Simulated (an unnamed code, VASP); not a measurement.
One calculation of CoO, two programs

POSCAR

```
CoO
1.0
    2.5024186096      0.0000000000      0.0000000000
    0.0000000000      2.5024186096      0.0000000000
    0.0000000000      0.0000000000      2.5024186096
Co O
1 1
Direct
    0.0000000000      0.0000000000      0.0000000000
    0.5000000000      0.5000000000      0.5000000000
```

INCAR.step1

```
SYSTEM = CoO
PREC     = Accurate       ! precision mode
ENCUT    = 520            ! plane-wave cutoff, eV
ISMEAR   = 0              ! smearing method
SIGMA    = 0.02           ! smearing width, eV
LREAL    = .False.        ! projectors in reciprocal space
LASPH    = .True.         ! aspherical terms in the spheres
NELM     = 150            ! most SCF steps
LMAXMIX  = 4              ! l up to which the mixer works
LDAU     = .True.         ! DFT+U
LDAUTYPE = 2            
LDAUL    = 2 -1           ! shell
LDAUU    = 3.32 0         ! U, eV
LDAUJ    = 0 0          
NBANDS   = 14             ! bands
GGA      = PE             ! functional
ALGO     = Normal         ! electronic algorithm
EDIFF    = 1E-4           ! SCF threshold, eV
LWAVE    = .True.         ! write WAVECAR
LCHARG   = .False.        ! write CHGCAR
```

INCAR.step2

```
SYSTEM = CoO
PREC     = Accurate       ! precision mode
ENCUT    = 520            ! plane-wave cutoff, eV
EDIFF    = 1E-6           ! SCF threshold, eV
ISMEAR   = 0              ! smearing method
SIGMA    = 0.02           ! smearing width, eV
LREAL    = .False.        ! projectors in reciprocal space
LASPH    = .True.         ! aspherical terms in the spheres
NELM     = 150            ! most SCF steps
ALGO     = Normal         ! electronic algorithm
ISIF     = 2              ! what is computed and relaxed
LWAVE    = .False.        ! write WAVECAR
LCHARG   = .False.        ! write CHGCAR
LMAXMIX  = 4              ! l up to which the mixer works
LDAU     = .True.         ! DFT+U
LDAUTYPE = 2            
LDAUL    = 2 -1           ! shell
LDAUU    = 3.32 0         ! U, eV
LDAUJ    = 0 0          
LDAUPRINT= 1            
METAGGA  = R2SCAN         ! meta-GGA
LMIXTAU  = .True.       
NBANDS   = 14             ! bands
ISTART   = 1
```

KPOINTS

```
regular mesh
0
Gamma
  10 10 10
  0 0 0
```

Input for the unnamed code:

```yaml
crystal:
  lattice:
    - [2.5024186096, 0.0, 0.0]
    - [0.0, 2.5024186096, 0.0]
    - [0.0, 0.0, 2.5024186096]
  atoms:
    - { symbol: Co, position: [0.0, 0.0, 0.0] }
    - { symbol: O, position: [0.5, 0.5, 0.5] }
basis:
  ecutwfc: 500
kpoints:
  mp_grid: { grid: [10, 10, 10] }
hamiltonian:
  xc: r2scan
  hubbard: { sites: [{ species: Co, l: d, u_eff: 3.32 }] }
scf:
  occupations: { method: gaussian, width: 0.02 }
output:
  forces: true
  stress: true
  eigenvalues: true
```

Alike in both runs: task single point; functional r2SCAN; k mesh 10 × 10 × 10; occupations gaussian, width 0.02 eV; no spin polarisation; Hubbard terms Co d U = 3.32 eV.

```csv
,VASP,unnamed code
version,VASP 6.6.1,unnamed code
potentials or method,"VASP PAW PBE potentials, release 64 (Co, O)","scalar-relativistic, plane waves, PAW"
plane-wave cutoff (eV),520,500
valence electrons in the cell,15,23
```

```csv
,VASP,unnamed code,unnamed code less VASP
gap on the k mesh at the Fermi level (eV),none,none,-
pressure (GPa),6.1,10.7,+4.60
```

The programs project onto different local orbitals, so the same U acts differently. A gap of «none» marks a metal or a gap that the smearing closes. The two sets of potentials don't hold the same shells in valence. The unnamed code warned: «filled_band_counts_differ_across_k_points».

Caveats: the PAW data sets were made with another functional, which shifts forces and pressure a little (VASP); an odd number of electrons without spin polarisation forces a metal; a magnetic or distorted state may lie lower; the run has no spin polarisation; U without spin polarisation on a metal has little footing. Spin polarisation is off, so any magnetic state and its effect on volume and gap are missing.

Time and hardware:

|  | unnamed code | VASP |
| --- | --- | --- |
| wall time | 1.7 s | not given |
| run on | 1 thread | 1 core |
| processor | AMD EPYC 9R45 (Zen 5) | AMD EPYC 9R45 (Zen 5) |
| launch command | `dft run input.yaml --threads 1 --pin off --max-ram 2560MiB --backend cpu --events-out ev --progress --plain --runs-dir out` | `mpirun -np 1 vasp_std > vasp.out` |

Each run was timed once on a host shared with other jobs, which can slow it. A time includes anything else that the run computed. The unnamed code was a development build.
